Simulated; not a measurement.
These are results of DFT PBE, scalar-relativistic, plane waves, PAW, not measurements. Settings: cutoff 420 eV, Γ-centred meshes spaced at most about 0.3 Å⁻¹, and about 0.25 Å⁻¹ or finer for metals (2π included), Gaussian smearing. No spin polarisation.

These are static total energies at zero pressure.

Two forms of RuW2 were relaxed alike.

A.

Space group P6_3/mmc (No. 194). a = 2.785 Å, b = 2.785 Å, c = 13.831 Å, α = 90.00°, β = 90.00°, γ = 120.00°
```json
{"atom": "Ru", "site": "2c", "symmetry": "-6m2", "x": "0.3333", "y": "0.6667", "z": "0.2500"}
{"atom": "W", "site": "4f", "symmetry": "3m.", "x": "0.3333", "y": "0.6667", "z": "0.5890"}
```

B.

Space group P4/nmm:1 (No. 129). a = 3.188 Å, b = 3.188 Å, c = 9.245 Å, α = 90.00°, β = 90.00°, γ = 90.00°
```json
{"atom": "Ru", "site": "2c", "symmetry": "4mm", "x": "0.0000", "y": "0.5000", "z": "0.8998"}
{"atom": "W", "site": "2c", "symmetry": "4mm", "x": "0.0000", "y": "0.5000", "z": "0.5827"}
{"atom": "W", "site": "2c", "symmetry": "4mm", "x": "0.5000", "y": "0.0000", "z": "0.7644"}
```

Problem. Which would you expect to be lower, and how large is the difference?

Solution. B is lower, by 92 meV/atom. A has the 2H molybdenite type, space group P6_3/mmc (No. 194), 15.5 Å³/atom and no gap on its mesh; B has space group P4/nmm (No. 129), 15.7 Å³/atom and no gap. Counting all near atoms (those within 1.25 times the shortest distance at each site; a plus sign parts nearer from farther groups; a slash parts the counts of unlike sites), A has Ru 12, W 12 and B has Ru 4+10, W 14/8+6. Even the lower one lies +0.12 eV/atom against the reference forms of the elements (uncorrected), so neither is stable at this level. In A, Ru is surrounded by 6 W at 2.75 Å and 6 Ru at 2.79 Å; W has 3 Ru at 2.75 Å and 9 W at 2.79–2.94 Å. In B, Ru is surrounded by 4 W at 2.58 Å, 4 Ru at 2.92 Å, 1 W at 2.93 Å, 1 W at 3.10 Å and 4 Ru at 3.19 Å; around W on its first site lie 8 W at 2.72–2.81 Å, 1 Ru at 2.93 Å and 5 W at 3.19–3.21 Å; around W on its second site lie 4 Ru at 2.58 Å, 4 W at 2.81 Å, 1 Ru at 3.10 Å and 5 W at 3.19–3.21 Å. Both come from invented guesses.

Spin–orbit coupling, which can matter for W, is left out. Cells relaxed within their symmetry can be saddle points.
